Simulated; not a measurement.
Input and command of a calculation (plane waves; scalar-relativistic PAW potentials unless the input names others):

```yaml
crystal:
  lattice:
    - [3.3715230761, 1.9465497555, 6.0872455747]
    - [-3.3715230761, 1.9465497555, 6.0872455747]
    - [0.0, -3.8930995111, 6.0872455747]
  atoms:
    - { symbol: Be, position: [0.5, 0.5, 0.5] }
    - { symbol: Be, position: [0.0, 0.0, 0.0] }
    - { symbol: I, position: [0.0927432611, 0.4072567389, 0.75] }
    - { symbol: I, position: [0.75, 0.0927432611, 0.4072567389] }
    - { symbol: I, position: [0.4072567389, 0.75, 0.0927432611] }
    - { symbol: I, position: [0.9072567389, 0.5927432611, 0.25] }
    - { symbol: I, position: [0.25, 0.9072567389, 0.5927432611] }
    - { symbol: I, position: [0.5927432611, 0.25, 0.9072567389] }
basis:
  ecutwfc: 420
  ecutrho_ratio: 1
kpoints:
  mp_grid: { grid: [6, 6, 6] }
hamiltonian:
  xc: pbe
scf:
  occupations: { method: gaussian, width: 0.1 }
  max_iter: 60
output:
  forces: true
  eigenvalues: true
  stress: true
```

```bash
dft run input.yaml --threads 1 --pin off --max-ram 2560MiB --backend cpu --events-out ev --progress --plain --runs-dir out
```

Abridged log:
```
Basis set: ecut = 420 eV, 4665 PW (Γ), exchange–correlation on 80×80×80 points (8 copies of the dense FFT grid, shifted against one another)
Bands: 64, of which v1, the nominal top of the filled ones, is band 53 counted from 1 (52 counted from 0)
Symmetry: 12 space group operations
k-points: 32 of 216
SCF iter   1: F=—  HF=-45264.222392 eV  |F-HF|=—  |Δ(HF+E_count)|=         —  Δρ=1.45e-3  dr2=4.00e-3  ethr=1.77e-3  ⟨swp⟩=11.0  Hψ=10682  notcnv=0  defer=71
SCF iter   2: F=—  HF=-45264.224869 eV  |F-HF|=—  |Δ(HF+E_count)|=   2.48e-3  Δρ=4.45e-4  dr2=3.70e-4  ethr=3.77e-6  ⟨swp⟩=2.2  Hψ=3303  notcnv=0  defer=87
SCF iter   3: F=—  HF=-45264.224937 eV  |F-HF|=—  |Δ(HF+E_count)|=   6.80e-5  Δρ=1.59e-4  dr2=6.05e-5  ethr=3.49e-7  ⟨swp⟩=2.0  Hψ=3618  notcnv=0  defer=87
SCF iter   4: F=—  HF=-45264.224819 eV  |F-HF|=—  |Δ(HF+E_count)|=   1.18e-4  Δρ=4.77e-5  dr2=4.73e-6  ethr=5.70e-8  ⟨swp⟩=2.0  Hψ=3618  notcnv=0  defer=87
SCF iter   5: F=—  HF=-45264.224820 eV  |F-HF|=—  |Δ(HF+E_count)|=   9.96e-7  Δρ=9.95e-6  dr2=2.49e-7  ethr=4.46e-9  ⟨swp⟩=2.0  Hψ=3236  notcnv=0  defer=87
SCF iter   6: F=-45264.224820 eV  HF=-45264.224820 eV  |F-HF|=2.91e-9  |Δ(HF+E_count)|=   2.40e-7  Δρ=1.93e-6  dr2=1.08e-8  ethr=9.43e-11  ⟨swp⟩=13.3  Hψ=10167  notcnv=0
SCF 1 converged in 6 iterations: F = -45264.224820 eV  dr2 = 1.08e-8
SCF converged after 6 iterations
Free energy (F): -45264.224820 eV
Harris-Foulkes:  -45264.224820 eV  (|F-HF|=2.91e-9)
Internal energy: -45264.180471 eV  (E = F + TS)
E sigma→0 (E₀):  -45264.202646 eV
Entropy (-TS):   -0.044349 eV (-5.544 meV/atom)
Fermi energy:    6.554975 eV
--- Forces (eV/Å), atoms counted from 1 ---
  atom   1  Be     0.00000000     0.00000000     0.00000000
  atom   2  Be     0.00000000     0.00000000     0.00000000
  atom   3  I      0.01398749     0.00000000     0.00000000
  atom   4  I     -0.00699374     0.01211352     0.00000000
  atom   5  I     -0.00699374    -0.01211352     0.00000000
  atom   6  I     -0.01398749     0.00000000     0.00000000
  atom   7  I      0.00699374    -0.01211352     0.00000000
  atom   8  I      0.00699374     0.01211352     0.00000000
--- Stress (GPa, compression-positive) ---
        1.019759       0.000000       0.000000
        0.000000       1.019759       0.000000
        0.000000       0.000000       0.912294
  P = ⅓ Tr σ = 0.9839 GPa (9.839 kbar)
```

Q: What is wrong with this input?

A: The fault is a density cutoff too low for products of the waves, which reach up to 4 times the waves' cutoff (basis.ecutrho_ratio: not typed → 1, the first being the value of the sound run). Setting it back cures it. The log, from which this was withheld above, says: «Warning: basis.ecutrho_ratio = 1 (ecutrho = 420 eV) is below the records' recommended 1680 eV» «settings of this run that can trade accuracy for cost: basis.ecutrho_ratio < 4. Do not mix this run's numbers with those of runs without the same settings; the input reference describes each key» The run converged all the same, with an energy at zero smearing 141 meV/atom below the reference's, pressure 0.98 GPa, largest force 0.014 eV/Å, no gap on the mesh, so convergence alone doesn't show that an input is right. A reference run on usual settings, whose relaxation ended at this geometry, converged, and the end of its own relaxation has pressure -0.01 GPa, largest force 0.001 eV/Å, no gap on the mesh.

Time: 20 s on 1 thread of Intel(R) Xeon(R) 6975P-C (Granite Rapids) (shared host), peak memory 0.7 GiB.